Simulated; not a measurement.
Reaction (ligand exchange at a Zn–N bond): `[F][Zn][N]([SiH3])[SiH3]` + tert-butanol → `CC(C)(C)[O][Zn][F]` + `[SiH3]N[SiH3]`

Computed with an electronic-structure code on PBE0-D4/def2-TZVP structures; ΔE is electronic, products minus reactants. CBS: MP2 limit from def2 TZ/QZ plus the TZ coupled-cluster correction, frozen cores. This one scheme is used for every species. DFT in def2-TZVPP. Scalar relativity is left out up to krypton. One conformer a species, not always the lowest.

```csv
level,ΔE (kcal/mol)
CAM-B3LYP-D4,0.2
r2SCAN0,1.6
HF/def2-QZVPP,1.1
HF/CBS(def2),1.0
```

Q: What does CCSD(T)/CBS give? (Estimate.)

A: Computed: +1.3 kcal/mol. The listed levels differ from it by -1.1, 0.3, -0.2, -0.3 kcal/mol.

Largest T1 diagnostic among the species: 0.016.

From PBE to PBE0 (25 % exact exchange), in def2-TZVPP and without D4, ΔE moves by +1.2 kcal/mol. Leaving LDA and LC-ωPBE aside and taking each functional with its dispersion term where it has one, the values, not all of them listed here, spread over 3.1 kcal/mol, from BLYP-D4 to PBE-QIDH.

CCSD(T)/CBS has its own doubt, a few kJ/mol, so smaller differences from it don't rank the levels.

Wall times of runs on species here: CCSD(T)/def2-TZVPP single point (2 runs), 13 s to 17 min each. They ran on 2 to 4 threads of Arm Neoverse V1 (where recorded), plus one NVIDIA H100 GPU for one of the runs. Some shared hosts and GPUs; development build.
